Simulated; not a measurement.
Input and output of a single-point calculation on Mg₂Sn (antifluorite) (PBE). The cell was relaxed with r2SCAN and then strained (biaxial -3.3 % in x and y, z held), with the atoms relaxed again with r2SCAN; k points keep the names of the unstrained zone.

Input file:
```yaml
crystal:
  lattice:
    - [0.0, 3.2683974186, 3.3799352829]
    - [3.2683974186, 0.0, 3.3799352829]
    - [3.2683974186, 3.2683974186, 0.0]
  atoms:
    - { symbol: Sn, position: [0.0, 0.0, 0.0] }
    - { symbol: Mg, position: [0.25, 0.25, 0.25] }
    - { symbol: Mg, position: [0.75, 0.75, 0.75] }
kpoints:
  mp_grid: { grid: [6, 6, 6] }
  band_path:
    path:
      - [0.0, 0.0, 0.0]
      - [0.5, 0.0, 0.5]
      - [0.625, 0.25, 0.625]
      - [0.375, 0.375, 0.75]
      - [0.5, 0.5, 0.5]
      - [0.5, 0.25, 0.75]
      - [0.0, 0.5, 0.5]
    npoints: 1
hamiltonian:
  xc: pbe
scf:
  occupations: { method: fermi_dirac, width: 0.02 }
  n_extra_bands: 4
output:
  forces: true
  stress: true
  eigenvalues: true
```

Run as `dft run input.yaml --threads 4 --pin off --max-ram 3686MiB --backend cpu --events-out ev --progress --plain --runs-dir out`.

What the program printed (shortened):
```
Functional definition: PBE
Crystal: 3 atoms, lattice volume = 72.212 Å³
Basis set: ecut = 420 eV, 1403 PW (Γ)
Bands: 21, of which v1, the nominal top of the filled ones, is band 17 counted from 1 (16 counted from 0)
Symmetry: 16 space group operations
Space group: I4/mmm (ITA 139)
k-points: 30 of 216
SCF iter   1: HF=-9872.271352 eV  Δρ=3.13e-3  dr2=1.63e-2
preconditioner: auto → none  [σ=0.020 eV  ℏωp=12.4 eV]
SCF iter   2: HF=-9872.266833 eV  Δρ=1.13e-3  dr2=1.02e-3
SCF iter   3: HF=-9872.266879 eV  Δρ=5.19e-4  dr2=1.45e-4
SCF iter   4: HF=-9872.266908 eV  Δρ=7.68e-5  dr2=4.47e-6
SCF iter   5: HF=-9872.266901 eV  Δρ=8.57e-6  dr2=3.90e-8
SCF iter   6: HF=-9872.266901 eV  Δρ=2.09e-6  dr2=2.42e-9
SCF 1 converged in 6 iterations: F = -9872.266901 eV  dr2 = 2.42e-9
NSCF: frozen V_eff on 7 k-points
SCF converged after 6 iterations
Free energy (F): -9872.266901 eV
Internal energy: -9872.266797 eV  (E = F + TS)
E sigma→0 (E₀):  -9872.266849 eV
Entropy (-TS):   -0.000104 eV (-0.035 meV/atom)
Fermi energy:    7.685035 eV
--- Stress (GPa, compression-positive) ---
        5.100674       0.000000       0.000000
        0.000000       5.100674       0.000000
        0.000000       0.000000       3.413658
  P = ⅓ Tr σ = 4.5383 GPa (45.383 kbar)
--- Band table (eV; the first three rows and the last of 30) ---
  k-point 0: bands = […, -13.2234, -13.2157, -1.6980, 7.6262, 7.7814, 7.7814, 9.5302, 9.9210, 9.9210, 10.1024]
  k-point 1: bands = […, -13.2232, -13.2157, -1.4575, 5.8349, 7.3462, 7.4875, 9.3223, 10.3984, 10.4516, 11.4996]
  k-point 2: bands = […, -13.2224, -13.2155, -0.8150, 3.7015, 6.9062, 7.1157, 8.7957, 10.1866, 10.3429, 12.1343]
  k-point 29: bands = […, -13.2258, -13.2120, 0.1939, 2.7709, 5.6299, 5.6299, 7.9044, 7.9157, 15.3200, 15.3542]
```

The rows of the band table are 0: (0, 0, 0) = Γ, 1: (0, 0, 1/6), 2: (0, 0, 1/3), 29: (-1/2, -1/2, 0) = X.

The file bands.tsv (bands near the Fermi energy, numbered from 0, rounded):
```tsv
# k_distance	band_12	band_13	band_14	band_15	band_16	band_17	band_18	band_19	band_20
# fermi_ev = 7.685035
# [0, 0, 0] at k_distance = 0.000000
# [0.5, 0, 0.5] at k_distance = 0.961203
# [0.625, 0.25, 0.625] at k_distance = 1.295479
# [0.375, 0.375, 0.75] at k_distance = 1.880900
# [0.5, 0.5, 0.5] at k_distance = 2.456638
# [0.5, 0.25, 0.75] at k_distance = 3.125190
# [0, 0.5, 0.5] at k_distance = 4.199848
# levels_relative_to = fermi_ev
0.000	-20.901	-9.383	-0.059	0.096	0.096	1.845	2.236	2.236	2.417
0.961	-20.901	-7.399	-4.671	-2.269	-2.198	-0.109	0.076	7.136	7.533
1.295	-20.901	-7.444	-4.243	-3.699	-1.894	0.368	2.655	5.409	5.459
1.881	-20.898	-7.491	-4.472	-3.631	-1.705	0.611	3.004	5.531	5.869
2.457	-20.900	-7.994	-5.008	-0.944	-0.704	0.928	2.255	2.403	4.117
3.125	-20.900	-7.403	-4.043	-3.801	-2.816	2.808	3.173	3.477	3.645
4.200	-20.901	-7.399	-4.671	-2.269	-2.198	-0.109	0.076	7.136	7.533
```
In order the rows are Γ, X, U, K, L, W, X.

With PBE the bands overlap by 0.21 eV (counted from 1, band 17 peaks at Γ and band 18 bottoms out at X): no gap. Edges are sought over the mesh and the listed points. The mean pressure at these positions is +4.54 GPa, compression counted positive.

Spin-unpolarised throughout; all numbers are computed.

Spin-orbit coupling is left out, which matters wherever the heavy atoms make up the band edges.

Where bands overlap, v1 and c1 are numbered by the electron count and aren't everywhere filled or empty.

Where bands overlap the cell is a metal at that level, and these k meshes limit energies, forces and stress. Overlaps of a few tenths of an eV in semilocal functionals can be an artefact that a hybrid or GW lifts.

Time and hardware: the PBE single point behind this (3 atoms in its input) took 2.2 s of wall time on 4 threads (processor not recorded). The program was a development build.
